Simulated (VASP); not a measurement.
# In2SbAs (R3m) in VASP: settings compared

The runs below take In2SbAs through band structure, with PBEsol, r2SCAN.

All numbers are computed with VASP 6.6.1; they aren't measurements. Logs are shortened: lines on timing, memory, paths and dates and some standing lists are left out, and cuts for length are marked.

**1. The crystal as given**

The structure is trigonal, space group R3m (No. 160). The conventional cell has a = 4.521 Å, b = 4.521 Å, c = 21.596 Å, α = 90.00°, β = 90.00°, γ = 120.00°. In (site symmetry 3m) has 3 As at 2.72 Å and 1 Sb at 2.82 Å as nearest neighbours. In (site symmetry 3m) is surrounded by 1 As at 2.62 Å and 3 Sb at 2.80 Å. Around Sb (site symmetry 3m) lie 4 In at 2.80 to 2.82 Å. Around As (site symmetry 3m) lie 4 In at 2.62 to 2.72 Å.

The cell comes from a database or a generator and needn't be the stable form of this composition.

**2. Band structure, PBEsol**

POSCAR reads:

```
In2SbAs                                 
1.0
   -0.0000000001     -3.1969553719     -3.1969553718
   -3.1969553719     -0.0000000001     -3.1969553718
    3.0904562884      3.0904562884     -6.2874116701
  In              Sb              As            
     2     1     1
Direct
     0.6307438326559544    0.6307438326559544    0.1077685020322486
     0.1200983474347199    0.1200983474347199    0.6397049576957142
     0.5003141271671484    0.5003141271671484    0.4990576184985505
     0.9988436927421773    0.9988436927421773    0.0034689217734864
```

INCAR.step1 reads:

```
SYSTEM = In2SbAs
PREC     = Accurate       ! precision mode
ENCUT    = 520            ! plane-wave cutoff, eV
EDIFF    = 1E-6           ! SCF threshold, eV
ISMEAR   = 0              ! smearing method
SIGMA    = 0.02           ! smearing width, eV
LREAL    = .FALSE.        ! projectors in reciprocal space
LASPH    = .TRUE.         ! aspherical terms in the spheres
NELM     = 80             ! most SCF steps
ALGO     = Normal         ! electronic algorithm
ISIF     = 2              ! what is computed and relaxed
LWAVE    = .FALSE.        ! write WAVECAR
LCHARG   = .TRUE.         ! write CHGCAR
GGA      = PS             ! functional
```

KPOINTS.step1 reads:

```
Automatic mesh
0
G
  3 3 3
  0 0 0
```

INCAR.step2 reads:

```
SYSTEM = In2SbAs
PREC     = Accurate       ! precision mode
ENCUT    = 520            ! plane-wave cutoff, eV
EDIFF    = 1E-6           ! SCF threshold, eV
ISMEAR   = 0              ! smearing method
SIGMA    = 0.05           ! smearing width, eV
LREAL    = .FALSE.        ! projectors in reciprocal space
LASPH    = .TRUE.         ! aspherical terms in the spheres
NELM     = 80             ! most SCF steps
ALGO     = Normal         ! electronic algorithm
ISIF     = 2              ! what is computed and relaxed
LWAVE    = .FALSE.        ! write WAVECAR
LCHARG   = .FALSE.        ! write CHGCAR
GGA      = PS             ! functional
ICHARG   = 11             ! starting density
```

KPOINTS.step2 reads:

```
path GLB1,BZGX,QFP1Z,LP
15
line-mode
reciprocal
 0.0000000000  0.0000000000  0.0000000000  G
 0.0000000000 -0.5000000000  0.0000000000  L

 0.0000000000 -0.5000000000  0.0000000000  L
 0.3749999999 -0.3125000000  0.1875000000  B1

 0.3125000000 -0.3125000000  0.5000000000  B
 0.0000000000  0.0000000000  0.5000000000  Z

 0.0000000000  0.0000000000  0.5000000000  Z
 0.0000000000  0.0000000000  0.0000000000  G

 0.0000000000  0.0000000000  0.0000000000  G
 0.3437500000 -0.3437500000  0.0000000000  X

 0.3437500000 -0.3125000000  0.3437500000  Q
 0.5000000000  0.0000000000  0.5000000000  F

 0.5000000000  0.0000000000  0.5000000000  F
 0.4687500001  0.0000000000  0.6562500000  P1

 0.4687500001  0.0000000000  0.6562500000  P1
 0.0000000000  0.0000000000  0.5000000000  Z

 0.0000000000 -0.5000000000  0.0000000000  L
 0.0000000000 -0.4687500001  0.3437500000  P
```

Potentials or basis: VASP PAW PBE potentials, release 64 (In_d, Sb, As).

Run with:

```bash
cat potpaw_PBE.64/In_d/POTCAR potpaw_PBE.64/Sb/POTCAR potpaw_PBE.64/As/POTCAR > POTCAR
cp INCAR.step1 INCAR
cp KPOINTS.step1 KPOINTS
mpirun -np 1 vasp_std > vasp.out
cp INCAR.step2 INCAR
cp KPOINTS.step2 KPOINTS
mpirun -np 1 vasp_std > vasp.out
```

OUTCAR:

```text
SYSTEM = In2SbAs
   PREC = Accurate
   ENCUT = 520
   EDIFF = 1E-6
   ISMEAR = 0
   LREAL = .FALSE.
   LASPH = .TRUE.
   NELM = 80
   ISIF = 2
   GGA = PS
   ICHARG = 11

 ion  position               nearest neighbor table
   1  0.631  0.631  0.108-   4 2.72   4 2.72   4 2.72   3 2.82
   2  0.120  0.120  0.640-   4 2.62   3 2.80   3 2.80   3 2.80
   3  0.500  0.500  0.499-   2 2.80   2 2.80   2 2.80   1 2.82
   4  0.999  0.999  0.003-   2 2.62   1 2.72   1 2.72   1 2.72

  LATTYP: Found a trigonal (rhomboedric) cell.
 ALAT       =     7.6572439943
 COS(alpha) =     0.8256876429

  Lattice vectors:

 A1 = (   3.0904562885,   6.2874116603,  -3.0904562983)
 A2 = (   6.2874116603,   3.0904562885,  -3.0904562983)
 A3 = (   3.0904562884,   3.0904562884,  -6.2874116701)

Analysis of symmetry for initial positions (statically):
=====================================================================
 Subroutine PRICEL returns:
 Original cell was already a primitive cell.

 Routine SETGRP: Setting up the symmetry group for a
 trigonal (rhombohedral) supercell.

 Subroutine GETGRP returns: Found  6 space group operations
 (whereof  6 operations were pure point group operations)
 out of a pool of 12 trial point group operations.

The static configuration has the point symmetry C_3v.

Analysis of symmetry for dynamics (positions and initial velocities):
=====================================================================
 Subroutine PRICEL returns:
 Original cell was already a primitive cell.

 Routine SETGRP: Setting up the symmetry group for a
 trigonal (rhombohedral) supercell.

 Subroutine GETGRP returns: Found  6 space group operations
 (whereof  6 operations were pure point group operations)
 out of a pool of 12 trial point group operations.

The dynamic configuration has the point symmetry C_3v.

 Subroutine INISYM returns: Found  6 space group operations
 (whereof  6 operations are pure point group operations),
 and found     1 'primitive' translations

----------------------------------------------------------------------------------------

                                     Primitive cell

  volume of cell :     127.4328

  direct lattice vectors                    reciprocal lattice vectors
    -0.000000000 -3.196955372 -3.196955372     0.077531457 -0.235266153 -0.077531457
    -3.196955372 -0.000000000 -3.196955372    -0.235266153  0.077531457 -0.077531457
     3.090456288  3.090456288 -6.287411670     0.080203240  0.080203240 -0.080203240

  length of vectors
     4.521177645  4.521177645  7.657243998     0.259561970  0.259561970  0.138916086

  position of ions in fractional coordinates (direct lattice)
     0.630743833  0.630743833  0.107768502
     0.120098347  0.120098347  0.639704958
     0.500314127  0.500314127  0.499057618
     0.998843693  0.998843693  0.003468922

  ion indices of the primitive-cell ions
   primitive index   ion index
                 1           1
                 2           2
                 3           3
                 4           4

----------------------------------------------------------------------------------------

 KPOINTS: path GLB1,BZGX,QFP1Z,LP

Interpolating k-points between supplied coordinates.

 Line segments in fractional coordinates (reciprocal lattice):
    0.000000  0.000000  0.000000  ...  0.000000 -0.500000  0.000000
    0.000000 -0.500000  0.000000  ...  0.375000 -0.312500  0.187500
    0.312500 -0.312500  0.500000  ...  0.000000  0.000000  0.500000
    0.000000  0.000000  0.500000  ...  0.000000  0.000000  0.000000
    0.000000  0.000000  0.000000  ...  0.343750 -0.343750  0.000000
    0.343750 -0.312500  0.343750  ...  0.500000  0.000000  0.500000
    0.500000  0.000000  0.500000  ...  0.468750  0.000000  0.656250
    0.468750  0.000000  0.656250  ...  0.000000  0.000000  0.500000
    0.000000 -0.500000  0.000000  ...  0.000000 -0.468750  0.343750

 Generated    15 points on each line segment, for a total of    135 k-points:

 Following reciprocal coordinates:
            Coordinates               Weight
  0.000000  0.000000  0.000000      0.007407
  0.000000 -0.035714  0.000000      0.007407
  0.000000 -0.071429  0.000000      0.007407
  0.000000 -0.107143  0.000000      0.007407
  0.000000 -0.142857  0.000000      0.007407
  0.000000 -0.178571  0.000000      0.007407
[... 16 lines left out ...]
  0.187500 -0.406250  0.093750      0.007407
  0.214286 -0.392857  0.107143      0.007407
 [... further k-points ...]
   k-points           NKPTS =    135   k-points in BZ     NKDIM =    135   number of bands    NBANDS=     22
   number of dos      NEDOS =    301   number of ions     NIONS =      4
   total plane-waves  NPLWV =  77760
   dimension x,y,z NGX =    36 NGY =   36 NGZ =   60
   dimension x,y,z NGXF=    72 NGYF=   72 NGZF=  120
   ions per type =               2   1   1
   NGX,Y,Z   is equivalent  to a cutoff of  13.24, 13.24, 13.03 a.u.
   NGXF,Y,Z  is equivalent  to a cutoff of  26.47, 26.47, 26.05 a.u.
 SYSTEM =  In2SbAs
   PREC   = accura    normal or accurate (medium, high low for compatibility)
   ISTART =      0    job   : 0-new  1-cont  2-samecut
   ICHARG =     11    charge: 1-file 2-atom 10-const
   ISPIN  =      1    spin polarized calculation?
   LNONCOLLINEAR =      F non collinear calculations
   LSORBIT =      F    spin-orbit coupling
   LASPH  =      T    aspherical Exc in radial PAW
   ENCUT  =  520.0 eV  38.22 Ry    6.18 a.u.   8.41  8.41 14.24*2*pi/ulx,y,z
   NELM   =     80;   NELMIN=  2; NELMDL=  0     # of ELM steps
   EDIFF  = 0.1E-05   stopping-criterion for ELM
   LREAL  =      F    real-space projection
   EDIFFG = 0.1E-04   stopping-criterion for IOM
   NSW    =      0    number of steps for IOM
   IBRION =     -1    ionic relax: 0-MD 1-quasi-New 2-CG
   NFREE  =      0    steps in history (QN), initial steepest desc. (CG)
   ISIF   =      2    stress and relaxation
   ISYM   =      2    0-nonsym 1-usesym 2-fastsym
   POTIM  = 0.5000    time-step for ionic-motion
   TEBEG  =    0.0;   TEEND  =   0.0 temperature during run
   PSTRESS=    0.0 pullay stress
   NELECT =      36.0000    total number of electrons
   NUPDOWN=      -1.0000    fix difference up-down
   EMIN   =  10.00;   EMAX   =-10.00  energy-range for DOS
   EFERMI =   0.00;   METHOD = LEGACY
   ISMEAR =     0;   SIGMA  =   0.05  broadening in eV -4-tet -1-fermi 0-gaus
   EFERMI_NEDOS =   21; number of points for ismear=-14 and -15
   IALGO  =     38    algorithm
   IMIX   =      4    mixing-type and parameters
     AMIX     =   0.40;   BMIX     =  1.00
     AMIX_MAG =   1.60;   BMIX_MAG =  1.00
  volume/ion in A,a.u.               =      31.86       214.99
  Fermi-wavevector in a.u.,A,eV,Ry     =   1.074192  2.029929 15.699606  1.153888
  Thomas-Fermi vector in A             =   2.210013
   LORBIT       =      0    0 simple, 1 ext, 2 COOP (PROOUT), +10 PAW based schemes
   GGA     = PS    functional components
   LHFCALC =     F    Hartree Fock is set to
   AEXX    =    0.0000 exact exchange contribution
   IVDW    =     0    specifies the selected vdW correction
   LEPSILON=     F    determine dielectric tensor
   LRPA    =     F    only Hartree local field effects (RPA)
 non-spin polarized calculation
 Gauss-broadening in eV      SIGMA  =   0.05
  energy-cutoff  :      520.00
  volume of cell :      127.43
 maximum number of plane-waves:      3483
 NGX is ok and might be reduce to    36

 number of electron      35.9999996 magnetization

 Free energy of the ion-electron system (eV)
  ---------------------------------------------------
  ext. energy  EPLUGINS =         0.00000000
  ---------------------------------------------------
  free energy    TOTEN  =       -14.41365712 eV

  energy without entropy =      -14.40917911  energy(sigma->0) =      -14.41141812

 E-fermi :   4.4960     XC(G=0):  -8.8936

 val. band max:        4.4867890106   @ k =   0.0000   0.0000   0.1071
 cond. band min:       4.4978808045   @ k =   0.0000   0.0000   0.0357
 fundamental gap:      0.0110917939
 Fermi energy:         4.4960072002

 k-point     1 :       0.0000    0.0000    0.0000
  band No.  band energies     occupation
      1     -10.1355      2.00000
      2     -10.0471      2.00000
      3     -10.0471      2.00000
      4     -10.0095      2.00000
      5      -9.9860      2.00000
      6      -9.9860      2.00000
[... 14 lines left out ...]
     21       7.6544      0.00000
     22       7.6550      0.00000

 k-point     2 :       0.0000   -0.0357    0.0000
  band No.  band energies     occupation
      1     -10.1355      2.00000
      2     -10.0480      2.00000
      3     -10.0468      2.00000
      4     -10.0089      2.00000
      5      -9.9861      2.00000
      6      -9.9858      2.00000
[... 14 lines left out ...]
     21       7.6447      0.00000
     22       7.6981      0.00000

 k-point     3 :       0.0000   -0.0714    0.0000
  band No.  band energies     occupation
      1     -10.1356      2.00000
      2     -10.0504      2.00000
      3     -10.0457      2.00000
      4     -10.0072      2.00000
      5      -9.9864      2.00000
      6      -9.9852      2.00000
[... 14 lines left out ...]
     21       7.6044      0.00000
     22       7.8218      0.00000
[... 476 lines left out ...]
 k-point    23 :       0.1875   -0.4062    0.0938
  band No.  band energies     occupation
      1     -10.1519      2.00000
      2     -10.0845      2.00000
      3     -10.0266      2.00000
      4      -9.9987      2.00000
      5      -9.9888      2.00000
      6      -9.9735      2.00000
[... 14 lines left out ...]
     21       8.0507      0.00000
     22       8.3391      0.00000

 k-point    24 :       0.2143   -0.3929    0.1071
  band No.  band energies     occupation
      1     -10.1517      2.00000
      2     -10.0854      2.00000
      3     -10.0272      2.00000
      4      -9.9974      2.00000
      5      -9.9882      2.00000
      6      -9.9744      2.00000
[... 14 lines left out ...]
     21       8.0708      0.00000
     22       8.6186      0.00000

 [... further k-points ...]

------------------------ aborting loop because EDIFF is reached ----------------------------------------

  FORCE on cell =-STRESS in cart. coord.  units (eV):
  Direction    XX          YY          ZZ          XY          YZ          ZX
  --------------------------------------------------------------------------------------
  -------------------------------------------------------------------------------------
  Total        2.0803826      2.0803826      2.0803826     -0.5240316      0.5240316      0.5240316
  in kB       26.1560739     26.1560739     26.1560739     -6.5885043      6.5885043      6.5885043
  external PRESSURE =      26.1560739 kB  Pullay stress =       0.0000000 kB

 VOLUME and BASIS-vectors are now :
 -----------------------------------------------------------------------------
  energy-cutoff  :      520.00
  volume of cell :      127.43
      direct lattice vectors                 reciprocal lattice vectors
    -0.000000000 -3.196955372 -3.196955372     0.077531457 -0.235266153 -0.077531457
    -3.196955372 -0.000000000 -3.196955372    -0.235266153  0.077531457 -0.077531457
     3.090456288  3.090456288 -6.287411670     0.080203240  0.080203240 -0.080203240

 POSITION                                       TOTAL-FORCE (eV/Angst)
 -----------------------------------------------------------------------------------
     -1.68341     -1.68341     -4.71050         0.022283      0.022283     -0.022283
      1.59303      1.59303     -4.78999         0.113364      0.113364     -0.113364
     -0.05717     -0.05717     -6.33674        -0.107680     -0.107680      0.107680
     -3.18254     -3.18254     -6.40833        -0.027968     -0.027968      0.027968
 -----------------------------------------------------------------------------------
    total drift:                               -0.009926     -0.009926      0.009859

  FREE ENERGIE OF THE ION-ELECTRON SYSTEM (eV)
  ---------------------------------------------------
  free  energy   TOTEN  =       -14.4136571190 eV

  energy  without entropy=      -14.4091791140  energy(sigma->0) =      -14.41141812
```

Run time: 3.8 min. Hardware: 1 thread of Intel Xeon Platinum 8259CL at 2.50GHz (Skylake/Cascade Lake), shared host; peak memory 0.56 GiB.

What came out:

| Quantity | Value |
| --- | --- |
| Band gap along the path | none (metal or under the smearing width) |

Levels at the corners of the path, in eV from the Fermi level:
| point | band 15 | band 16 | band 17 | band 18 | band 19 | band 20 | band 21 | band 22 |
| --- | --- | --- | --- | --- | --- | --- | --- | --- |
| Γ | -1.26 | -0.96 | -0.05 | 0.00 | 0.00 | 0.67 | 3.15 | 3.15 |
| L | -2.75 | -2.65 | -2.07 | -1.55 | 1.47 | 2.00 | 3.71 | 3.98 |
| L | -2.75 | -2.65 | -2.07 | -1.55 | 1.47 | 2.00 | 3.71 | 3.98 |
| B1 | -3.21 | -2.99 | -1.91 | -1.67 | 2.06 | 2.19 | 3.73 | 4.54 |
| B | -3.21 | -2.99 | -1.91 | -1.67 | 2.06 | 2.19 | 3.73 | 4.54 |
| Z | -1.08 | -1.08 | -0.36 | -0.36 | 0.11 | 1.23 | 3.82 | 3.83 |
| Z | -1.08 | -1.08 | -0.36 | -0.36 | 0.11 | 1.23 | 3.82 | 3.83 |
| Γ | -1.26 | -0.96 | -0.05 | 0.00 | 0.00 | 0.67 | 3.15 | 3.15 |
| Γ | -1.26 | -0.96 | -0.05 | 0.00 | 0.00 | 0.67 | 3.15 | 3.15 |
| X | -3.31 | -2.93 | -2.00 | -1.66 | 1.88 | 2.78 | 3.62 | 4.15 |
| Q | -3.31 | -2.93 | -2.00 | -1.66 | 1.87 | 2.78 | 3.62 | 4.15 |
| F | -2.42 | -2.24 | -0.99 | -0.98 | 0.47 | 1.26 | 1.51 | 4.02 |
| F | -2.42 | -2.24 | -0.99 | -0.98 | 0.47 | 1.26 | 1.51 | 4.07 |
| P1 | -2.35 | -2.32 | -1.62 | -1.11 | 0.99 | 1.43 | 1.82 | 3.87 |
| P1 | -2.35 | -2.32 | -1.62 | -1.11 | 0.99 | 1.43 | 1.82 | 3.87 |
| Z | -1.08 | -1.08 | -0.36 | -0.36 | 0.11 | 1.23 | 3.82 | 3.83 |
| L | -2.75 | -2.65 | -2.07 | -1.55 | 1.47 | 2.00 | 3.71 | 3.98 |
| P | -2.35 | -2.32 | -1.62 | -1.11 | 0.99 | 1.43 | 1.82 | 3.87 |

Caveat: the k mesh is coarse (spacing up to 0.54 Å⁻¹), so the values aren't converged; the log is that of the step along the path at fixed density, whose energy, stress, charges and moments have no meaning; the PAW data sets were made with another functional, which shifts forces and pressure a little; spin-orbit coupling is left out, which moves the levels of the heavy elements.

(Part 1 of 2 ends here.)
